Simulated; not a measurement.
**A Na vacancy and a F vacancy, 6.95 Å apart on the ideal sites in rocksalt NaF, 62 atoms, charge 0**

All numbers come from an electronic-structure code (PAW, plane waves, no spin–orbit coupling) at the single k point (¼, ¼, ¼) without its symmetry partners. The atoms were relaxed with PBEsol in a fixed cell; other functionals are single points on those atoms unless said otherwise. The valence top and gap of the host come from its small cell on a dense mesh, with the band extrema sought between the mesh points, lined up by the mean potential, PBEsol gap 6.20 eV, HSE06 gap 8.50 eV.

Relaxed structure:

```xyz
62
Lattice="9.2600 0.0000 0.0000 0.0000 9.2600 0.0000 0.0000 0.0000 9.2600" Properties=species:S:1:pos:R:3 pbc="T T T"
F     2.2865    0.0028    4.6257
F     2.2866    4.6327    9.2558
F     2.1680    4.6325    4.6259
F     6.9482    0.0025    9.2558
F     6.9640    0.0025    4.6258
F     6.9640    4.6326    9.2560
F     7.0857    4.6326    4.6258
F     0.0578    2.2514    9.2558
F     0.0131    2.2833    4.6258
F     0.0576    7.0140    9.2559
F     0.0131    6.9819    4.6259
F     4.5731    2.2428    9.2559
F     4.6131    2.1616    4.6260
F     4.5729    7.0224    9.2559
F     4.6129    7.1037    4.6260
F     0.0576    0.0025    2.2444
F     0.0578    0.0027    7.0072
F     0.0131    4.6326    2.2765
F     0.0131    4.6327    6.9752
F     4.5730    0.0025    2.2361
F     4.5731    0.0026    7.0157
F     4.6129    4.6325    2.1548
F     4.6132    4.6326    7.0969
F     2.3083    2.2554    2.2486
F     2.3084    2.2555    7.0030
F     2.3081    7.0096    2.2489
F     2.3083    7.0098    7.0031
F     6.9478    2.2981    2.2915
F     6.9479    2.2982    6.9602
F     6.9475    6.9669    2.2915
F     6.9477    6.9670    6.9602
Na    9.0913    0.0028    9.2557
Na    9.2384    0.0026    4.6259
Na    9.2384    4.6326    9.2558
Na    9.2525    4.6326    4.6260
Na    4.7968    0.0026    9.2560
Na    4.6514    0.0027    4.6255
Na    4.6513    4.6329    9.2559
Na    2.3283    2.4971    9.2559
Na    2.3690    2.3930    4.6259
Na    2.3280    6.7683    9.2559
Na    2.3688    6.8721    4.6259
Na    6.9269    2.3512    9.2559
Na    6.8809    2.3857    4.6259
Na    6.9269    6.9140    9.2558
Na    6.8806    6.8795    4.6259
Na    2.3279    0.0025    2.4901
Na    2.3283    0.0026    6.7613
Na    2.3687    4.6326    2.3864
Na    2.3690    4.6327    6.8654
Na    6.9270    0.0026    2.3444
Na    6.9268    0.0026    6.9071
Na    6.8808    4.6325    2.3789
Na    6.8808    4.6326    6.8728
Na    9.2533    2.3364    2.3296
Na    9.2534    2.3365    6.9220
Na    9.2531    6.9287    2.3297
Na    9.2532    6.9289    6.9220
Na    4.6313    2.3811    2.3744
Na    4.6314    2.3811    6.8774
Na    4.6311    6.8840    2.3744
Na    4.6312    6.8841    6.8774
```

Chemical potentials μ are those of reference phases of the elements at zero temperature by the same functional (the usual solids, diamond for C, grey Sn, and the molecules H2, N2, O2, F2, Cl2, Br2 and S8).

| functional | E(defect) − E(host) − Σ nμ + q·E_VBM (eV) | monopole (eV) | alignment (eV) | formation energy at E_F = VBM (eV) | moment (μB) | wall time, shared host |
| --- | --- | --- | --- | --- | --- | --- |
| PBEsol | 7.46 | 0.00 | 0.00 | 7.46 | 0 (no spin) | 29 s on 7 threads of Neoverse-V2 (relaxation) |
| HSE06 | 7.71 | 0.00 | 0.00 | 7.71 | 0 (no spin) | 3.8 min on 7 threads of Neoverse-V2 |

HSE06 one-electron levels near the gap (the ten most localised at most), from the host's valence top:

| level (eV) | spin | filling | atoms sharing it | element of the atom with most weight |
| --- | --- | --- | --- | --- |
| -0.15 | both | 2.00 | 8.3 | F |
| -0.11 | both | 2.00 | 8.9 | F |
| -0.08 | both | 2.00 | 6.5 | F |
| -0.06 | both | 2.00 | 5.6 | F |
| -0.05 | both | 2.00 | 5.5 | F |
| 0.03 | both | 2.00 | 7.6 | F |
| 0.05 | both | 2.00 | 7.7 | F |
| 0.07 | both | 2.00 | 6.7 | F |
| 0.15 | both | 2.00 | 6.0 | F |
| 0.17 | both | 2.00 | 4.0 | F |

All elements are taken at their own reference at once; growth conditions shift these energies, within the limits that competing phases set.

One k point and a cell of this size can leave errors of several tenths of an eV in such numbers.
